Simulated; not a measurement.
Structures of Sn3Pt: which is lowest?

Plane-wave DFT with scalar-relativistic PAW potentials, cutoff 420 eV, Γ-centred meshes chosen by cell and gap, Gaussian smearing with energies taken to zero width. Every cell was relaxed (cell and atoms) in a run of its own, within the symmetry of its start. Functional: PBE.

Relaxed structures (starts from databases or built by putting these elements on another compound's sites):
A. Pm-3n, 8 atoms in the computed cell, a = 5.750 Å; sites (symmetry × multiplicity) Sn -4m.2 × 6, Pt m-3. × 2; start: built
B. Pm-3m, 4 atoms in the computed cell, a = 4.536 Å; sites (symmetry × multiplicity) Sn 4/mm.m × 3, Pt m-3m × 1; start: built

Question: Rank them by energy. Could pressure change the order?

Answer:
```csv
structure,group,E − E(lowest) (meV/atom),V (Å³/atom),gap on mesh (eV)
B,Pm-3m,0.0,23.33,0.00
A,Pm-3n,49,23.76,0.00
```

B is lowest, 49 meV/atom under A. The lowest is also the densest of these, so pressure wouldn't bring one of the others in at first order. Other structures may lie lower than all of these, and vibrations aren't counted.

Spin-orbit coupling is left out, which matters for the bands of heavy elements.

Of two timed runs behind this (PBE cell relaxation; inputs of 4 to 8 atoms), the shorter took 62 s of wall time and the longer 2.8 min, on one thread of Intel Xeon Platinum 8259CL (Skylake/Cascade Lake). The hosts were shared, and the program was a development build.
